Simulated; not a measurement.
Level of theory: DFT PBE, scalar-relativistic, plane waves, PAW. All cells share a 420 eV cutoff and Γ-centred k meshes spaced at most about 0.3 Å⁻¹ (2π included). No spin polarisation.

All energies are static (0 K, no zero-point motion).

Two relaxed structures of HfZr2Se6:

A.

```
CELL_PARAMETERS angstrom
6.56357 0.00000 0.00000
-3.28178 5.68421 0.00000
0.00000 0.00000 6.94119
ATOMIC_POSITIONS crystal
Zr 0.33333 0.66667 0.00000
Zr 0.66667 0.33333 0.00000
Hf 0.00000 0.00000 0.00000
Se 0.33114 0.00000 0.22779
Se 0.00000 0.33114 0.22779
Se 0.66886 0.66886 0.22779
Se 0.66886 0.00000 0.77221
Se 0.33114 0.33114 0.77221
Se 0.00000 0.66886 0.77221
```

B.

```
CELL_PARAMETERS angstrom
3.28178 1.89474 6.94147
-3.28178 1.89474 6.94147
0.00000 -3.78948 6.94147
ATOMIC_POSITIONS crystal
Zr 0.33334 0.33334 0.33334
Zr 0.66666 0.66666 0.66666
Hf 0.00000 0.00000 0.00000
Se 0.25521 0.59293 0.92408
Se 0.59293 0.92408 0.25521
Se 0.92408 0.25521 0.59293
Se 0.07592 0.74479 0.40707
Se 0.40707 0.07592 0.74479
Se 0.74479 0.40707 0.07592
```

Question: Which arrangement of the elements on these sites is preferred, and by what margin?

Answer: They are level within the accuracy (under 1 meV/atom apart). The two share one framework of sites and differ in which element sits where. A has Zr and Hf ordered on cadmium iodide sites, space group P-31m (No. 162), 28.8 Å³/atom and a gap of 0.45 eV on its mesh; B has Zr and Hf ordered on cadmium iodide sites, space group R-3 (No. 148), 28.8 Å³/atom and a gap of 0.45 eV. Counting Se atoms around Hf and Zr (those within 1.25 times the shortest such distance or 1.15 times the sum of covalent radii), A and B both have Hf 6, Zr 6. In A, Zr has 6 Se at 2.71 Å, 3 Zr at 3.79 Å and 3 Hf at 3.79 Å; Hf is surrounded by 6 Se at 2.69 Å and 6 Zr at 3.79 Å; around Se lie 1 Hf at 2.69 Å and 2 Zr at 2.71 Å. In B, Zr is surrounded by 6 Se at 2.71 Å, 3 Hf at 3.79 Å and 3 Zr at 3.79 Å; around Hf lie 6 Se at 2.69 Å and 6 Zr at 3.79 Å; Se is surrounded by 1 Hf at 2.69 Å and 2 Zr at 2.71 Å. Both come from invented guesses.

No dispersion correction is applied, so the spacing and binding between layers, chains or molecules are poorly described (P-31m, R-3), and this can change margins and order among such cells. These runs have no spin–orbit coupling, which can matter for Hf. Kohn–Sham gaps at this level usually fall short of measured ones. Cells relaxed within their symmetry can be saddle points.
